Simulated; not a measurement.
The calculation used an electronic-structure code, DFT PBE, scalar-relativistic, plane waves, PAW, and for the lanthanide a 4f-in-core norm-conserving potential. All cells share a 690 eV cutoff and Γ-centred k meshes spaced at most about 0.3 Å⁻¹ (about 0.25 or finer for metals, 2π included). No spin polarisation.

These are static total energies at zero pressure.

Two relaxed structures of CaTb2F2:

1. Space group P6_3/mmc (No. 194), hexagonal, a = 3.907 Å, c = 20.588 Å. Around Ca lie 6 Ca at 3.91 Å, 6 Tb at 4.06 Å and 6 F at 4.11 Å; Tb has 3 F at 2.26 Å, 1 Tb at 3.54 Å, 6 Tb at 3.91 Å and 3 Ca at 4.06 Å; F has 3 Tb at 2.26 Å, 1 F at 3.42 Å, 6 F at 3.91 Å and 3 Ca at 4.11 Å.

2. Space group I4/mmm (No. 139), tetragonal, a = 3.562 Å, c = 17.259 Å. Ca has 2 F at 2.28 Å, 4 Ca at 3.56 Å and 8 Tb at 3.95 Å; Tb is surrounded by 4 F at 2.63 Å, 1 F at 3.30 Å, 8 Tb at 3.56–3.57 Å and 4 Ca at 3.95 Å; F has 1 Ca at 2.28 Å and 4 Tb at 2.63 Å.

**Question.** Which is lower in energy, and by how much?

**Answer.** Cell 2 is lower, by 31 meV/atom. Cell 1 has space group P6_3/mmc (No. 194), 27.2 Å³/atom and no gap on its mesh; cell 2 has space group I4/mmm (No. 139), 21.9 Å³/atom and no gap. Counting F atoms around Ca and Tb (those within 1.25 times the shortest such distance or 1.15 times the sum of covalent radii, 1.27 where that leaves under three; the shortest distance is added where it exceeds 1.18 times the sum of covalent radii), cell 1 has Ca 6 from 4.1 Å, Tb 3 and cell 2 has Ca 2, Tb 4. The denser one is the lower, and pressure would at first widen the difference. Both come from invented guesses. The lowest form computed isn't among them: it has space group I4_1/amd (No. 141), 26.0 Å³/atom and lies 76 meV/atom below the best shown.

Cells relaxed within their symmetry can be saddle points. Some structure types and database cells were kept out of the candidates from the start, so a known form may be missing.

The lanthanide is trivalent by construction, without f bands, f moments or other valences.
